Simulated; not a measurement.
## Run, Na2Ti2Sb2O

input.yaml

```yaml
crystal:
  lattice:
    - [-0.021927, 4.274233, 0.201214]
    - [4.273975, -0.021927, -0.004552]
    - [2.1351, 1.724996, -7.994599]
  atoms:
    - { symbol: Sb, position: [0.115607, 0.118612, 0.766707] }
    - { symbol: Sb, position: [0.856636, 0.877694, 0.235344] }
    - { symbol: Na, position: [0.333995, 0.327022, 0.350357] }
    - { symbol: Na, position: [0.679305, 0.704046, 0.632586] }
    - { symbol: Ti, position: [0.504607, 0.005883, 0.991349] }
    - { symbol: Ti, position: [0.998835, 0.503154, 0.016522] }
    - { symbol: O, position: [0.476782, 0.547798, 0.998174] }
kpoints:
  mp_grid: { grid: [4, 4, 3], shift: [0.0, 0.0, 0.0] }
magnetization:
  spin_polarized: false
scf:
  occupations: { method: fermi_dirac }
  lower_state_search: "off"
  max_iter: 200
hamiltonian:
  pseudopotentials: { kind: paw }
  xc: pbe
basis:
  ecutwfc: 420
  fft_grid_basis: typed
output:
  forces: true
  stress: true
  eigenvalues: true
  bader: true
  populations: true
  elf: true
  write_potential: true
  volumetric_format: npy
  dos:
    e_range: [-12, 8]
    de: 0.05
    projected: { site_lists: { Na: [Na], O: [O], Sb: [Sb], Ti: [Ti] } }
checkpoint:
  read: saved_state
```

The run starts from an earlier solution of this cell. 

Excerpt of what it printed:

```
SCF iter   1: F=—  Δρ=8.49e-4  dr2=2.97e-3
SCF iter   2: F=—  Δρ=2.73e-4  dr2=1.10e-4
SCF iter   3: F=—  Δρ=1.33e-4  dr2=4.23e-5
SCF iter   4: F=—  Δρ=4.24e-5  dr2=5.60e-6
SCF iter   5: F=—  Δρ=9.90e-6  dr2=2.74e-7
SCF iter   6: F=-21512.9892 eV  Δρ=3.68e-6  dr2=2.83e-8
Free energy (F): -21512.9892 eV
Harris-Foulkes:  -21512.9892 eV  (|F-HF|=2.03e-8)
Internal energy: -21512.8166 eV  (E = F + TS)
E sigma→0 (E₀):  -21512.9029 eV
Entropy (-TS):   -0.1726 eV (-24.657 meV/atom)
Fermi energy:    8.9029 eV
--- Per-component energies (eV) ---
  E_band       = -1151.8930
  E_kinetic    = 1379.2656
  E_local      = -9177.6038  (includes V_loc(G=0)·N_el)
  E_nonlocal   = 1021.9277
  E_hartree    = 3854.9356
  E_xc         = -625.6242
  E_vxc        = -633.7414  (∫ρ·V_xc dr)
  E_paw        = -11933.4036  (= ΣΔE_a)
  E_vpaw       = -1451.6134  (= ΣTr[D̂ρ^β])
  E_aug_tail   = 0.0026  (compensation charges beyond the density's cutoff)
  E_ewald      = -6032.3165
  E_smearing   = -0.1726  (= −TS)
--- Forces (eV/Å), atoms counted from 1 ---
  atom   1  Sb     0.4050    -1.0561     0.8028
  atom   2  Sb     0.5630     0.9998    -1.1294
  atom   3  Na    -0.0421    -0.0927    -0.1874
  atom   4  Na    -0.1290    -0.0503    -0.0942
  atom   5  Ti     0.3952    -0.0148    -0.1875
  atom   6  Ti     0.0286    -0.2361     1.0454
  atom   7  O     -1.2207     0.4501    -0.2497
--- Stress (GPa, compression-positive) ---
       -0.7897       0.4602      -0.4368
        0.4602       0.1782      -5.1997
       -0.4368      -5.1997       3.9812
  P = ⅓ Tr σ = 1.1232 GPa (11.232 kbar)
--- Löwdin populations: 7 sites ---
  site symbol       q [e]
     0     Sb     15.7503
     1     Sb     15.7590
     2     Na      8.4030
     3     Na      8.4085
     4     Ti     11.3488
     5     Ti     11.3396
     6      O      6.7147
  spilling = 0.0035 (of n_electrons = 78.0000)
--- Bader charges: 7 sites ---
  site symbol  charge [e]  shift [e]
     0     Sb     -1.4305     0.0022
     1     Sb     -1.4764     0.0022
     2     Na      0.7977     0.0000
     3     Na      0.7977     0.0000
     4     Ti      1.3349     0.0025
     5     Ti      1.3226     0.0027
     6      O     -1.3460     0.0009
```

Origin: a strained cell with displaced atoms, so it need not be a known compound. Caveats: many states at the Fermi level without spin polarisation, so a magnetic state may lie lower; the k mesh is coarse if the cell is a metal; atoms or cell far from equilibrium.

Timing: the run behind this (7 atoms in its input) took 1.7 min on one thread (processor not recorded). The program was a development build.
